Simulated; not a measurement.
**F interstitial in GdBRh3**

Level of theory: PBEsol, collinear spin, scalar-relativistic; plane waves to 420 eV (PAW set soft_2), k-mesh 4×4×4 shifted by half a step.

The relaxed host crystal (no gap at this level of theory):

```
Gd Rh B
1.0
     4.16233    0.00000    0.00000
     0.00000    4.16233    0.00000
     0.00000    0.00000    4.16233
Gd Rh B
1 3 1
Cartesian
  0.0000 0.0000 0.0000
  0.0000 2.0812 2.0812
  2.0812 0.0000 2.0812
  2.0812 2.0812 0.0000
  2.0812 2.0812 2.0812
```

Supercell of 20 atoms, rows of the matrix [[-1,1,1],[1,-1,1],[1,1,-1]] times the cell vectors; F interstitial at (0.250, 0.250, 0.250) in fractions of the cell above. Atoms are relaxed at the host's cell, from a start shaken by 0.05 Å near the defect.

**Question.** How does the lattice relax around the defect?

**Answer.** Distances from the added F (Å), by shell of the perfect crystal:

| shell | perfect crystal | relaxed, charge 0 |
| --- | --- | --- |
| 1 Rh | 1.80 | 2.16 |
| 1 B | 1.80 | 2.36 |
| 2 Rh | 1.80 | 2.16 |
| 1 Gd | 1.80 | 2.05 |

```tsv
charge	moment of the cell (μB)	moment on F (μB)	gap of the cell on the mesh (eV)
0	27.98	0.00	0.00
```

Formation energy of the neutral defect: 1.57 eV, taking atoms from and to the elements' standard states (no corrections for gases), so it belongs to those chemical potentials alone.

Caveats: Gd without a U keeps its half-filled shell, but its 4f levels lie too near the Fermi level; open f or d shells may hold a state above the lowest; small supercell, so energies and levels can be off by tenths of an eV; one random start near the defect, so other minima are possible.

Wall time of the runs, where recorded: PBEsol single point (20 atoms), 14 s; PBEsol cell relaxation (5 atoms), 15 s; PBEsol relaxation (21 atoms), 13 min. They ran on 8 threads of Arm Neoverse V2. Launch command: `dft run input.yaml --threads 8 --pin off --max-ram 14336MiB --backend cpu --events-out ev --progress --plain --runs-dir out`. Each time covers all that its run computed. The machines were shared, and the program was a development build.
